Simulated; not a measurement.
Input

```yaml
crystal:
  lattice:
    - [2.399568643, 0.0, 0.0]
    - [-1.1997843215, 2.078087403, 0.0]
    - [0.0, 0.0, 3.8656883379]
  atoms:
    - { symbol: Co, position: [0.3333333333, 0.6666666667, 0.25] }
    - { symbol: Co, position: [0.6666666667, 0.3333333333, 0.75] }
hamiltonian:
  xc: lda
  pseudopotentials:
    kind: paw
    paw:
      Co: "pseudopotentials/Co.paw"
basis:
  ecutwfc: 420
  fft_grid_basis: typed
kpoints:
  mp_grid: { grid: [15, 15, 8], shift: [0, 0, 0] }
magnetization:
  spin_polarized: false
scf:
  occupations: { method: fermi_dirac, width: 0.01 }
  lower_state_search: "off"
output:
  stress: true
```

Terminal output

```
Warning: the record states the generating functional pbe (its physics header spells it `PBE`), which answers neither for hamiltonian.xc's functional nor for the lda family's — results may be inconsistent (PPs are generated against a specific XC)
Engine: dft, aarch64-unknown-linux-gnu
Pseudopotentials: kind: paw
Pseudopotential: Co, paw, valence charge 17, recommended cutoff 420 eV (normal) 
Functional definition: SPW92
  exchange = slater_x
  correlation = pw_c
Crystal: 2 atoms, lattice volume = 19.276 Å³
Basis set: ecut = 420 eV, 379 PW (Γ)
Bands: 21, of which v1, the nominal top of the filled ones, is band 17 counted from 1 (16 counted from 0)
Symmetry: 24 space group operations
Space group: P63/mmc (ITA 194), of the structure as read, at distance tolerance 2.7e-5 Å
k-points: 135 of 1800
Non-local potential: Co, projectors of the file, l = 0: 3, l = 1: 2, l = 2: 3, l = 3: 1
PAW form: soft (Blöchl's): semilocal exchange-correlation on the pseudo side does not see the compensation charge
PAW frozen core: Co, regenerated for the run's functional, and the local potential with it (the file was generated under x = pbe(κ = 0.804, μ = 0.2195149727645171), c = pbe(β = 0.06672455060314922))
PAW one-centre angular grid: Co, 590 points (default); XC on 64 Gauss nodes
Initial density: superposition of atomic densities (neutral atoms: chi_scale 0, normalization atom), corrected by the library's trained network
Initial wavefunctions: pseudopotential atomic-orbital guess
Functional: x = slater, c = lda
SCF iter   1: F=—  HF=-10125.328545 eV  |F-HF|=—  |Δ(HF+E_count)|=         —  Δρ=2.60e-2  dr2=5.54e-2  ethr=1.77e-3  ⟨swp⟩=4.9  Hψ=11146  notcnv=0
SCF iter   2: F=—  HF=-10125.318490 eV  |F-HF|=—  |Δ(HF+E_count)|=   1.01e-2  Δρ=9.26e-3  dr2=6.80e-3  ethr=1.63e-4  ⟨swp⟩=3.1  Hψ=5607  notcnv=0  defer=16
SCF iter   3: F=—  HF=-10125.317331 eV  |F-HF|=—  |Δ(HF+E_count)|=   1.16e-3  Δρ=1.18e-3  dr2=9.18e-5  ethr=2.00e-5  ⟨swp⟩=2.1  Hψ=4382  notcnv=0  defer=16
SCF iter   4: F=—  HF=-10125.317313 eV  |F-HF|=—  |Δ(HF+E_count)|=   1.83e-5  Δρ=1.91e-4  dr2=1.72e-6  ethr=2.70e-7  ⟨swp⟩=2.0  Hψ=5346  notcnv=0  defer=16
iter 5 did not close the SCF: its close was put off for the readings that it lacked (scf_convergence_deferred on its scf_iter line)
SCF iter   5: F=-10125.317313 eV  HF=-10125.317313 eV  |F-HF|=5.01e-8  |Δ(HF+E_count)|=   6.38e-7  Δρ=3.19e-5  dr2=5.54e-8  ethr=5.06e-9  ⟨swp⟩=2.0  Hψ=5098  notcnv=0  defer=16
SCF iter   6: F=-10125.317313 eV  HF=-10125.317313 eV  |F-HF|=7.08e-9  |Δ(HF+E_count)|=   9.17e-9  Δρ=1.22e-5  dr2=6.48e-9  ethr=1.63e-10  ⟨swp⟩=2.9  Hψ=10882  notcnv=0
SCF 1 converged in 6 iterations: F = -10125.317313 eV  dr2 = 6.48e-9
SCF converged after 6 iterations
Free energy (F): -10125.317313 eV
Harris-Foulkes:  -10125.317313 eV  (|F-HF|=7.08e-9)
Internal energy: -10125.315649 eV  (E = F + TS)
E sigma→0 (E₀):  -10125.316481 eV
Entropy (-TS):   -0.001665 eV (-0.832 meV/atom)
Fermi energy:    21.120653 eV
--- Per-component energies (eV) ---
  E_band       = -406.930739
  E_kinetic    = 916.098241
  E_local      = -5328.471784  (includes V_loc(G=0)·N_el)
  E_nonlocal   = 915.681003
  E_hartree    = 2239.908997
  E_xc         = -318.291271
  E_vxc        = -413.247675  (∫ρ·V_xc dr)
  E_paw        = -2903.523400  (= ΣΔE_a)
  E_vpaw       = -976.810860  (= ΣTr[D̂ρ^β])
  E_aug_tail   = 0.000062  (compensation charges beyond the density's cutoff)
  E_ewald      = -5647.553998
  E_core_change = 0.836501  (= ΣΔE_core)
  E_smearing   = -0.001665  (= −TS)
  E_closure    = 0.000000  (closes the sum)
  Σ components = -10125.317313   (vs F -10125.317313, Δ=0.00e0)
--- Stress (GPa, compression-positive) ---
       -1.020759      -0.000000      -0.000000
        0.000000      -1.020759      -0.000000
       -0.000000      -0.000000      -1.071842
  P = ⅓ Tr σ = -1.0378 GPa (-10.378 kbar)
```

Launched by

```sh
dft run input.yaml --threads 2 --pin off --max-ram 5120MiB --backend cpu --events-out ev --progress --plain --runs-dir out
```

On 2 threads of Arm Neoverse N1 (shared host) this took about 2.8 s of wall time and 5 s of CPU time, with 0.32 GiB at the peak.
